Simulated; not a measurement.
Method: DFT PBE, scalar-relativistic, plane waves, PAW. Several structures of ScGa3N2 were relaxed, and the powder pattern of one of them was computed from 10° to 70° in 2θ (λ = 1.5406 Å; lines under 1 % are left out).

Cu Kα1 powder pattern (kinematic, no thermal factors).
| 2θ (°) | relative intensity |
| --- | --- |
| 12.77 | 56 |
| 22.61 | 3 |
| 25.71 | 5 |
| 26.05 | 55 |
| 32.19 | 5 |
| 34.49 | 27 |
| 34.76 | 100 |
| 38.98 | 25 |
| 41.64 | 50 |
| 45.54 | 1 |
| 46.16 | 45 |
| 48.10 | 9 |
| 51.42 | 16 |
| 52.84 | 6 |
| 53.59 | 3 |
| 53.77 | 14 |
| 58.18 | 5 |
| 58.88 | 11 |
| 61.97 | 24 |
| 63.23 | 12 |
| 67.35 | 13 |
| 67.58 | 1 |
| 68.87 | 3 |

Problem. Which structure gives it?
A.

```
Sc Ga N
1.0
     2.95315    0.00000    0.00000
     0.00000    2.95315    0.00000
     0.00000    0.00000   10.32907
Sc Ga N
1 3 2
Direct
  0.00000 0.00000 0.00000
  0.50000 0.50000 0.24618
  0.50000 0.50000 0.50000
  0.50000 0.50000 0.75382
  0.00000 0.00000 0.20257
  0.00000 0.00000 0.79743
```

B.

```
Sc Ga N
1.0
     3.92950    0.00000    0.00000
     0.00000    3.92950    0.00000
     0.00000    0.00000    6.92546
Sc Ga N
1 3 2
Cartesian
  1.9648 1.9648 4.2583
  0.0000 1.9648 1.5991
  1.9648 0.0000 1.5991
  0.0000 0.0000 6.5588
  0.0000 1.9648 3.4962
  1.9648 0.0000 3.4962
```

C.

```
Sc Ga N
1.0
     3.23274    0.00000    0.00000
    -1.61637    2.79964    0.00000
     0.00000    0.00000    9.97374
Sc Ga N
1 3 2
Cartesian
  0.0000 0.0000 7.2497
  0.0000 0.0000 2.6436
  0.0000 1.8664 4.9956
  0.0000 1.8664 9.9275
  0.0000 0.0000 9.3039
  0.0000 1.8664 1.9386
```

Solution. B. Its strongest line, at 2θ = 34.76°, has d = λ/(2 sin θ) = 2.579 Å and is the (1 1 1) reflection of the conventional P4mm cell with a = 3.930 Å, c = 6.925 Å. The others have their strongest lines at 43.3° (A); 36.8° (C).

The cells needn't be stable.
